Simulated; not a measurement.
La2O: start and end of a relaxation

The cell of La2O is invented: species swapped into a database cell of MgCd2 (Cmcm, No. 63), with O on the Mg sites and La on the Cd sites. Its size is a rough estimate.

start.cif

```cif
data_structure
_symmetry_space_group_name_H-M 'Cmcm'
_symmetry_Int_Tables_number 63
_cell_length_a 3.2831
_cell_length_b 16.2098
_cell_length_c 5.2719
_cell_angle_alpha 90.000
_cell_angle_beta 90.000
_cell_angle_gamma 90.000
_cell_volume 280.57
loop_
_atom_site_label
_atom_site_type_symbol
_atom_site_symmetry_multiplicity
_atom_site_Wyckoff_symbol
_atom_site_fract_x
_atom_site_fract_y
_atom_site_fract_z
_atom_site_occupancy
La1 La 4 c 0.50000 0.88413 0.25000 1
La2 La 4 c 0.50000 0.55391 0.25000 1
O1 O 4 c 0.00000 0.71974 0.25000 1
```

Computed with DFT PBE, scalar-relativistic, plane waves, PAW. Cutoff 420 eV, Gaussian smearing, Γ-centred meshes. Cell and atoms relax first on a coarse mesh, the cell is then made exact in the group found at 0.06 to 0.08 Å, and last on a converged mesh; the steps can't lower the symmetry of their start. No spin polarisation.

end.cif

```cif
data_structure
_symmetry_space_group_name_H-M 'Cmcm'
_symmetry_Int_Tables_number 63
_cell_length_a 3.8159
_cell_length_b 15.1622
_cell_length_c 5.1721
_cell_angle_alpha 90.000
_cell_angle_beta 90.000
_cell_angle_gamma 90.000
_cell_volume 299.24
loop_
_atom_site_label
_atom_site_type_symbol
_atom_site_symmetry_multiplicity
_atom_site_Wyckoff_symbol
_atom_site_fract_x
_atom_site_fract_y
_atom_site_fract_z
_atom_site_occupancy
La1 La 4 c 0.50000 0.80541 0.25000 1
La2 La 4 c 0.50000 0.57637 0.25000 1
O1 O 4 c 0.00000 0.68224 0.25000 1
```

The symmetry stays Cmcm (No. 63). The volume per atom grows by 6.7 %, from 23.4 to 24.9 Å³. The shortest distance goes from 3.13 Å (La–O) to 2.49 Å (La–O).

For La2O, the volume per atom is 24.94 Å³ and the density is 6.52 g/cm³. The formation energy is −1.77 eV/atom and the gap on the 8×8×6 mesh of the 6-atom cell is 0 eV (a metal).

Energies over the elements count from the elements' standard structures at the same level (O₂ as a molecule), with no fitted energy shifts.

The last run used Gaussian smearing of 0.10 eV. Symmetry constrained the relaxation, so the result can be a saddle point. Another cell of the same search, in P4/mmm, lies 76 meV/atom lower, so this cell isn't the stable form at this level.

Time and hardware: 3 of the runs behind this (PBE cell relaxation; inputs of 3 to 6 atoms) took 31 s to 2.1 min of wall time each, on one thread of Intel Xeon 6975P-C (Granite Rapids). Launch command: `dft run input.yaml --threads 1 --pin off --max-ram 2560MiB --backend cpu --events-out ev --progress --plain --runs-dir out`. The hosts were shared, and the program was a development build.
